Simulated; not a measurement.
Theory: DFT PBE, scalar-relativistic, plane waves, PAW. Settings: cutoff 420 eV, Γ-centred meshes spaced at most about 0.3 Å⁻¹, and about 0.25 Å⁻¹ or finer for metals (2π included), Gaussian smearing. No spin polarisation.

Each guess is relaxed in cell and atoms at zero pressure, on a coarse mesh first where it starts far from rest and then on a converged one. The steps can't lower the symmetry of the start, but it can rise. Energies are static (0 K, no zero-point motion).

Two unrelaxed guesses for GeW:

A.

Space group F-43m (No. 216). a = 5.350 Å, b = 5.350 Å, c = 5.350 Å, α = 90.00°, β = 90.00°, γ = 90.00°
```tsv
atom	site	symmetry	x	y	z
Ge	4c	-43m	0.2500	0.2500	0.2500
W	4a	-43m	0.0000	0.0000	0.0000
```

B.

Space group P4/mmm (No. 123). a = 2.927 Å, b = 2.927 Å, c = 3.609 Å, α = 90.00°, β = 90.00°, γ = 90.00°
```tsv
atom	site	symmetry	x	y	z
Ge	1a	4/mmm	0.0000	0.0000	0.0000
W	1d	4/mmm	0.5000	0.5000	0.5000
```

Problem. Do they relax into the same structure? If not, which is lower?

Solution. No. B ends lower, by 1.21 eV/atom. A: F-43m at 19.1 Å³/atom → F-43m (zinc blende type) at 23.2 Å³/atom; B: P4/mmm at 15.5 Å³/atom → Pm-3m (caesium chloride type) at 15.4 Å³/atom. Counting Ge atoms around W (those within 1.25 times the shortest such distance or 1.15 times the sum of covalent radii), the end of A has W 4 and the end of B has W 8. End of A. Conventional cell: a = 5.705 Å. Around Ge lie 4 W at 2.47 Å; W has 4 Ge at 2.47 Å. End of B. Conventional cell: a = 3.135 Å. Ge is surrounded by 8 W at 2.71 Å and 6 Ge at 3.13 Å; W is surrounded by 8 Ge at 2.71 Å and 6 W at 3.13 Å.

Cells without such a test can be saddle points. Shaken at random and relaxed again, the end of B came back. Neither end is the lowest form computed: that has the tungsten carbide type, space group P-6m2 (No. 187) and lies 197 meV/atom below the better end. Even the lowest of the cells shown lies +0.42 eV/atom against the elements. Spin–orbit coupling, which can matter for W, is left out. Some candidate types were left out of the draw beforehand, so a known form may be missing.
